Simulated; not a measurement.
Method: DFT PBE, scalar-relativistic, plane waves, PAW. Settings: cutoff 420 eV, Γ-centred meshes spaced at most about 0.3 Å⁻¹ (2π included), Gaussian smearing. No spin polarisation.

Temperature and zero-point effects are left out.

Compare these two cells of BaHf2O5, each relaxed at this level.

A.

```xyz
8
Lattice="3.9339 0.0000 0.0000 0.0000 4.0341 0.0000 0.0000 0.0000 8.4612" Properties=species:S:1:pos:R:3 pbc="T T T"
Ba    0.0000    2.0170    0.7713
Hf    1.9670    2.0170    5.7120
Hf    1.9670    0.0000    3.1047
O     0.0000    0.0000    2.8203
O     0.0000    2.0170    6.4782
O     1.9670    2.0170    3.6661
O     1.9670    0.0000    5.3494
O     1.9670    0.0000    1.0184
```

B.

```xyz
8
Lattice="2.0992 -6.6761 0.0000 2.0992 6.6761 0.0000 0.0000 0.0000 4.1126" Properties=species:S:1:pos:R:3 pbc="T T T"
Ba    2.0992    0.0000    0.0000
Hf    2.0992   -4.5760    2.0563
Hf    2.0992    4.5760    2.0563
O     2.0992   -4.8142    0.0000
O     2.0992    4.8142    0.0000
O     0.0000    0.0000    2.0563
O     2.0992    2.3864    2.0563
O     2.0992   -2.3864    2.0563
```

**Question.** Which form is favoured at zero pressure, and by what margin per atom?

**Answer.** B is lower, by 155 meV/atom. A has space group Pmm2 (No. 25), 16.8 Å³/atom and a gap of 2.47 eV on its mesh; B has space group Cmmm (No. 65), 14.4 Å³/atom and a gap of 3.28 eV. Counting O atoms around Ba and Hf (those within 1.25 times the shortest such distance or 1.15 times the sum of covalent radii; a slash parts the counts of unlike sites), A has Ba 7, Hf 5/6 and B has Ba 12, Hf 6. The denser one is the lower, and pressure would at first widen the difference. In A, around Ba lie 7 O at 2.75–2.88 Å, 2 O at 3.50 Å, 4 Hf at 3.66 Å, 4 Ba at 3.93–4.03 Å and 2 Hf at 4.03 Å; Hf on its first site is surrounded by 5 O at 2.05–2.11 Å, 2 Hf at 3.30 Å, 4 Hf at 3.93–4.03 Å, 2 Ba at 4.03 Å, 4 O at 4.04 Å and 2 O at 4.27 Å; around O on its first site lie 2 Hf at 1.99 Å, 2 O at 2.67 Å and 2 Ba at 2.88 Å; 5 more sites not described. In B, Ba has 8 O at 2.81–2.94 Å, 4 O at 3.15 Å and 8 Hf at 3.61 Å; Hf has 6 O at 2.07–2.19 Å, 2 Hf at 3.25 Å and 4 Ba at 3.61 Å; O on a site of symmetry m2m is surrounded by 2 Hf at 2.07 Å, 2 O at 2.77 Å and 2 Ba at 2.81 Å; 2 more sites not described. Both come from invented guesses.

Spin–orbit coupling, which can matter for Hf, is left out. Kohn–Sham gaps at this level usually fall short of measured ones. Cells relaxed within their symmetry can be saddle points.

B's advantage fits the preference of a largely ionic oxide for dense packing and well-screened cations. Hf is formally tetravalent with an empty 5d shell, so little directional bonding offsets the electrostatic cost of the five-fold site in A, whereas every Hf in B has six O neighbours. Ba probably gains too, though less than the count of 12 suggests, since the four contacts at 3.15 Å are weak. The short Hf–Hf distances, 3.30 Å in A and 3.25 Å in B, reflect shared polyhedral edges rather than metal–metal bonds; as both cells have them, cation repulsion across these edges is unlikely to decide the order.

The gap should separate mainly O 2p from Hf 5d states. Its smaller value in A probably stems from the less even coordination, which can raise some O levels and lower some Hf levels, but without projected states this remains an inference. The ordering concerns these two cells only and doesn't show that B would resist decomposition into BaHfO3 and HfO2.
